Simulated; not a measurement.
**Electric field gradients in Ag at a changed volume**

The cell is an entry of the Crystallography Open Database (COD), relaxed with PBE at fixed cell and then changed (volume scaled by 0.94, ions relaxed).

```xyz
2
Lattice="2.8702 0.0000 0.0000 -1.4351 2.4857 0.0000 0.0000 0.0000 4.6922" Properties=species:S:1:pos:R:3 pbc="T T T"
Ag    0.0000    1.6571    1.1731
Ag    1.4351    0.8286    3.5192
```

Atom numbers follow the list; atoms alike are taken as one site, whose name carries the number of the first.

Computed with an electronic-structure code: DFT, PBE, plane waves and PAW, scalar-relativistic, 420 eV cutoff, Γ-centred 18×18×10 k-points, Fermi–Dirac smearing 0.05 eV.

C_Q = eQV_zz/h, which is 24.18 MHz for Q = 1 b and V_zz = 10²¹ V/m²; η = (V_xx − V_yy)/V_zz.

Problem. Give the quadrupolar parameters of the distinct sites.

Solution. 

```json
{"site": "Ag", "atoms (order as listed)": "1, 2", "first shell": "12 Ag at 2.87 Å", "V_zz (10²¹ V/m²)": "0.14", "η": "0.00", "C_Q (MHz)": "–"}
```

An axis of threefold or higher order runs through Ag, so V_zz lies along it and η is zero.

Ag has no stable isotope with a ground-state quadrupole moment in the table, so no C_Q is given.

With no gap above 0.1 eV, as in a metal, the gradients can converge slowly in k. Without spin–orbit coupling (the program notes it for Ag) the gradients can shift by some per cent, and by up to a factor of two, as the program warns. At this changed cell the PBE pressure is 7 GPa.

The run behind this (2 atoms in its input) took 11 s of wall time on one thread of Intel Xeon 6975P-C (Granite Rapids), with a peak memory of 0.49 GiB. Command: `dft run input.yaml --threads 1 --pin off --max-ram 3072MiB --backend cpu --events-out ev --progress --plain --runs-dir out`. The host was shared, and the program was a development build.
